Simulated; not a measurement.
Y2CF2 (MXene monolayer) was relaxed with 4 functionals in a plane-wave code, cell and atoms free, the symmetry of the start kept (meshes: PBE 12×12×1, r2SCAN 12×12×1, PBEsol 12×12×1, LDA 12×12×1). Values at 0 K without nuclear motion; spin polarisation is off, and the phase may be a hypothetical one.

The LDA result:
```cif
data_structure
_symmetry_space_group_name_H-M 'P 1'
_symmetry_Int_Tables_number 1
_cell_length_a 3.5038
_cell_length_b 3.5038
_cell_length_c 33.2000
_cell_angle_alpha 90.000
_cell_angle_beta 90.000
_cell_angle_gamma 120.000
_cell_volume 352.98
loop_
_atom_site_label
_atom_site_type_symbol
_atom_site_fract_x
_atom_site_fract_y
_atom_site_fract_z
_atom_site_occupancy
C1 C 0.00000 0.00000 0.30120 1
Y1 Y 0.33333 0.66667 0.34212 1
Y2 Y 0.66667 0.33333 0.26029 1
F1 F 0.66667 0.33333 0.37594 1
F2 F 0.33333 0.66667 0.22647 1
```
The sheet repeats along a and b alone.

The sheet's in-plane cell has a = 3.504 Å, b = 3.504 Å (γ = 120.0°), and its outermost atoms lie 4.96 Å apart along the normal. C has 6 Y at 2.44 Å; Y has 3 F at 2.31 Å and 3 C at 2.44 Å; F has 3 Y at 2.31 Å.

(1) How does the cell change with PBE?

(2) What lattice does r2SCAN give?

(3) Held at the r2SCAN cell, what mean stress do LDA and PBE find, and does its sign point to their own minimum?

Answers

(1) a = 3.574 Å; the area differs by +4.1 % from LDA's. Around C lie 6 Y at 2.48 Å; around Y lie 3 F at 2.37 Å and 3 C at 2.48 Å; around F lie 3 Y at 2.37 Å.

(2) a = 3.565 Å; the area differs by +3.5 % from LDA's. C has 6 Y at 2.47 Å; Y has 3 F at 2.36 Å and 3 C at 2.47 Å; F has 3 Y at 2.36 Å.

(3) Yes. LDA -4.57 N/m, and its relaxed area is -3.4 % from r2SCAN's; PBE +0.78 N/m, and its relaxed area is +0.5 % from r2SCAN's. Compression counts positive, so a positive stress asks for a larger cell.

Wall time of the runs with 5 atoms in the input: LDA single point, 4.2 s; PBE band structure, 5.3 s; PBEsol relaxation, 19 s; LDA relaxation, 25 s; PBE relaxation, 25 s; r2SCAN relaxation, 39 s. They ran on 4 threads of Arm Neoverse V2. Launch command: `dft run input.yaml --threads 4 --pin off --max-ram 5529MiB --backend cpu --events-out ev --progress --plain --runs-dir out`. This isn't a like-for-like benchmark. The hosts were shared with other jobs. The program was a development build.
